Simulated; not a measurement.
All numbers below come from DFT PBE, scalar-relativistic, plane waves, PAW. Each cell gets a short relaxation within its symmetry: 420 eV, a coarse mesh through Γ, smearing of 0.2 eV, at most 16 steps to 0.08 eV/Å and 0.8 GPa. No spin polarisation. Energies are free energies per atom, good to about 0.1 eV/atom between metallic cells, end volumes are rough, and groups of ends are read at 0.1 Å.

Two unrelaxed guesses for Sb₇S:

A.

```yaml
crystal:
  lattice:
    - [4.52956, 0.00000, 0.00000]
    - [0.00000, 7.36809, 0.00000]
    - [0.00000, 0.00000, 7.48676]
  atoms:
    - { symbol: Sb, position: [0.00000, 0.00000, 0.50000] }
    - { symbol: Sb, position: [0.50000, 0.65251, 0.82485] }
    - { symbol: Sb, position: [0.50000, 0.65251, 0.17515] }
    - { symbol: Sb, position: [0.50000, 0.34749, 0.17515] }
    - { symbol: Sb, position: [0.50000, 0.34749, 0.82485] }
    - { symbol: Sb, position: [0.50000, 0.31967, 0.50000] }
    - { symbol: Sb, position: [0.50000, 0.68033, 0.50000] }
    - { symbol: S, position: [0.50000, 0.50000, 0.00000] }
```

B.

```yaml
crystal:
  lattice:
    - [0.00000, 4.85846, 4.85846]
    - [4.85846, 0.00000, 4.85846]
    - [4.85846, 4.85846, 0.00000]
  atoms:
    - { symbol: Sb, position: [0.50541, 0.99459, 0.99459] }
    - { symbol: Sb, position: [0.99459, 0.50541, 0.50541] }
    - { symbol: Sb, position: [0.99459, 0.50541, 0.99459] }
    - { symbol: Sb, position: [0.50541, 0.99459, 0.50541] }
    - { symbol: Sb, position: [0.99459, 0.99459, 0.50541] }
    - { symbol: Sb, position: [0.50541, 0.50541, 0.99459] }
    - { symbol: Sb, position: [0.00000, 0.00000, 0.00000] }
    - { symbol: S, position: [0.75000, 0.75000, 0.75000] }
```

Question: Does the order of the two change on relaxation?

Answer: As given, B is lower by 5.98 eV/atom. Relaxed, A is lower by 0.17 eV/atom, so the order turns round. A goes from Pmmm at 31.2 Å³/atom to Pmmm at 29.9 Å³/atom and gains 6.57 eV/atom. B goes from F-43m at 28.7 Å³/atom to F-43m at 31.4 Å³/atom and gains 0.41 eV/atom. The closest pair in A goes from Sb–S at 1.73 Å to Sb–S at 2.79 Å. The closest pair in B goes from Sb–S at 2.38 Å to Sb–S at 2.79 Å. At the end: counting Sb atoms around S (those within 1.25 times the shortest such distance or 1.15 times the sum of covalent radii, 1.27 where that leaves under three), A has S 4 and B has S 6. A holds Sb–Sb bonds in all directions (shortest 2.90 Å); in B the shortest Sb–Sb distance is 3.13 Å, near bonding range too. The lowest end among all the guesses of this search lies 0.18 eV/atom under the better of the two.

These runs have no spin–orbit coupling, which can matter for Sb.

Run times: of two of the runs behind this (PBE cell relaxation; inputs of 8 atoms), the shorter needed 66 s of wall time and the longer 6.1 min, on one thread of Intel Xeon at 2.5 GHz (Skylake/Cascade Lake). Launch command: `dft run input.yaml --threads 1 --pin off --max-ram 2560MiB --backend cpu --events-out ev --progress --plain --runs-dir out`. The hosts were shared with other jobs. The program was a development build.
